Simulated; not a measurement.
In4SbAs3 and its competing phases

All numbers below come from DFT PBE, scalar-relativistic, plane waves, PAW. Settings: cutoff 420 eV, Γ-centred meshes spaced at most about 0.3 Å⁻¹, and about 0.25 Å⁻¹ or finer for metals (2π included), Gaussian smearing. No spin polarisation.

Energies over the elements count from the elements' standard structures at the same level, with no fitted energy shifts.

These are static total energies at zero pressure. For metals, differences of a few meV/atom aren't resolved. These runs have no spin–orbit coupling, which can matter for Sb. The reference form of As is held partly by dispersion forces, which this level lacks.

The competitors are the elements and 4 reference phases of this chemical system (from databases or known types: In2SbAs, InAs, InSb, SbAs), relaxed at the same level; other known phases may be missing.

The candidate was reached from: Sb and As ordered on zinc blende sites.

```xyz
8
Lattice="4.4565 0.0000 0.0000 0.0000 4.4565 0.0000 0.0000 0.0000 12.5895" Properties=species:S:1:pos:R:3 pbc="T T T"
In    2.2282    0.0000   11.0740
In    0.0000    2.2282    1.5155
In    2.2282    0.0000    4.5563
In    0.0000    2.2282    8.0332
Sb    2.2282    2.2282    6.2948
As    0.0000    0.0000    3.0354
As    0.0000    0.0000    9.5541
As    2.2282    2.2282    0.0000
```

Question: Is it stable, and against what?

Answer: Not stable. Its formation energy is -0.200 eV/atom. The lowest competing mixture at this composition is this:

```json
{"phase": "InAs", "space group": "F-43m (No. 216)", "source": "Materials Project", "share of atoms": "0.7500", "ΔE_f (eV/atom)": "-0.244"}
{"phase": "InSb", "space group": "F-43m (No. 216)", "source": "Materials Project", "share of atoms": "0.2500", "ΔE_f (eV/atom)": "-0.128"}
```

The mixture lies at -0.215 eV/atom, and the candidate lies 15 meV/atom above it. The candidate matches no cell in the subsets of the Crystallography Open Database and the Materials Project at hand. Such a margin is small enough for a metastable phase. Whether it is a true minimum wasn't tested by phonons.
